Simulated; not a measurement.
All numbers below come from an electronic-structure code, DFT PBE, scalar-relativistic, plane waves, PAW. All cells share a 420 eV cutoff and Γ-centred k meshes spaced at most about 0.3 Å⁻¹ (2π included). No spin polarisation.

Each guess is relaxed in cell and atoms at zero pressure, on a coarse mesh first where it starts far from rest and then on a converged one. The steps can't lower the symmetry of the start, but it can rise. Energies are static (0 K, no zero-point motion).

Two unrelaxed guesses for GaB₃As₄:

Guess 1.

Space group I-42m (No. 121). a = 5.157 Å, b = 5.157 Å, c = 10.315 Å, α = 90.00°, β = 90.00°, γ = 90.00°
```csv
atom,site,symmetry,x,y,z
Ga,2b,-42m,0.5000,0.5000,0.0000
B,2a,-42m,0.0000,0.0000,0.0000
B,4d,-4..,0.5000,0.0000,0.2500
As,8i,..m,0.2500,0.2500,0.3750
```

Guess 2.

Space group P-43m (No. 215). a = 5.157 Å, b = 5.157 Å, c = 5.157 Å, α = 90.00°, β = 90.00°, γ = 90.00°
```csv
atom,site,symmetry,x,y,z
Ga,1b,-43m,0.5000,0.5000,0.5000
B,3d,-42.m,0.5000,0.0000,0.0000
As,4e,.3m,0.7500,0.2500,0.7500
```

Task: Where do they end, and which end is lower?

Result: Guess 1 ends lower, by 51 meV/atom. Guess 1: I-42m at 17.1 Å³/atom → I-42m at 16.0 Å³/atom; Guess 2: P-43m at 17.1 Å³/atom → P-43m at 16.2 Å³/atom. Counting As atoms around B and Ga (those within 1.25 times the shortest such distance or 1.15 times the sum of covalent radii), the end of guess 1 and the end of guess 2 both have Ga 4, B 4. End of guess 1. Conventional cell: a = 5.053 Å, c = 10.037 Å. Ga has 4 As at 2.38 Å; B on a site of symmetry -42m is surrounded by 4 As at 2.09 Å; As is surrounded by 3 B at 2.09–2.14 Å and 1 Ga at 2.38 Å; 1 more site not described. End of guess 2. Conventional cell: a = 5.056 Å. Ga is surrounded by 4 As at 2.33 Å; B is surrounded by 4 As at 2.15 Å; As is surrounded by 3 B at 2.15 Å and 1 Ga at 2.33 Å.

Ends held by symmetry can be saddle points.
